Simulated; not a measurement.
Theory: DFT PBE, scalar-relativistic, plane waves, PAW. Settings: cutoff 420 eV, Γ-centred meshes spaced at most about 0.3 Å⁻¹, and about 0.25 Å⁻¹ or finer for metals (2π included), Gaussian smearing. No spin polarisation.

Each guess is relaxed in cell and atoms at zero pressure, on a coarse mesh first where it starts far from rest and then on a converged one. The steps can't lower the symmetry of the start, but it can rise. Energies are static (0 K, no zero-point motion).

Two unrelaxed guesses for Ga3AsN2:

A.

```yaml
crystal:
  lattice:
    - [-1.80674, 1.80674, 7.66534]
    - [1.80674, -1.80674, 7.66534]
    - [1.80674, 1.80674, -7.66534]
  atoms:
    - { symbol: Ga, position: [0.00000, 0.00000, 0.00000] }
    - { symbol: Ga, position: [0.66667, 0.66667, 0.00000] }
    - { symbol: Ga, position: [0.33333, 0.33333, 0.00000] }
    - { symbol: As, position: [0.25000, 0.75000, 0.50000] }
    - { symbol: N, position: [0.58333, 0.08333, 0.50000] }
    - { symbol: N, position: [0.91667, 0.41667, 0.50000] }
```

B.

```yaml
crystal:
  lattice:
    - [3.61347, 0.00000, 0.00000]
    - [-1.80674, 3.12936, 0.00000]
    - [0.00000, 0.00000, 8.85117]
  atoms:
    - { symbol: Ga, position: [0.00000, 0.00000, 0.00000] }
    - { symbol: Ga, position: [0.66667, 0.33333, 0.66667] }
    - { symbol: Ga, position: [0.33333, 0.66667, 0.33333] }
    - { symbol: As, position: [0.66667, 0.33333, 0.41667] }
    - { symbol: N, position: [0.00000, 0.00000, 0.75000] }
    - { symbol: N, position: [0.33333, 0.66667, 0.08333] }
```

Task: Where do they end, and which end is lower?

Result: A ends lower, by 42 meV/atom. A: I-4m2 at 16.7 Å³/atom → I-4m2 at 15.1 Å³/atom; B: P3m1 at 16.7 Å³/atom → P3m1 at 15.3 Å³/atom. Counting As or N atoms around Ga (for each partner element, those within 1.25 times its shortest distance or 1.15 times the sum of covalent radii, where it is the nearest in units of that sum or under 1.3), the end of A and the end of B both have Ga 4. End of A. Conventional cell: a = 3.507 Å, c = 14.748 Å. Ga on a site of symmetry -4m2 has 4 N at 2.03 Å; As has 4 Ga at 2.38 Å; around N lie 4 Ga at 2.03–2.05 Å; 1 more site not described. End of B. Conventional cell: a = 3.468 Å, c = 8.795 Å. Around Ga on its first site lie 1 N at 1.96 Å and 3 As at 2.34 Å; around As lie 3 Ga at 2.34 Å and 1 Ga at 2.50 Å; N on its first site has 4 Ga at 1.98–2.08 Å; 3 more sites not described.

Ends held by symmetry can be saddle points.
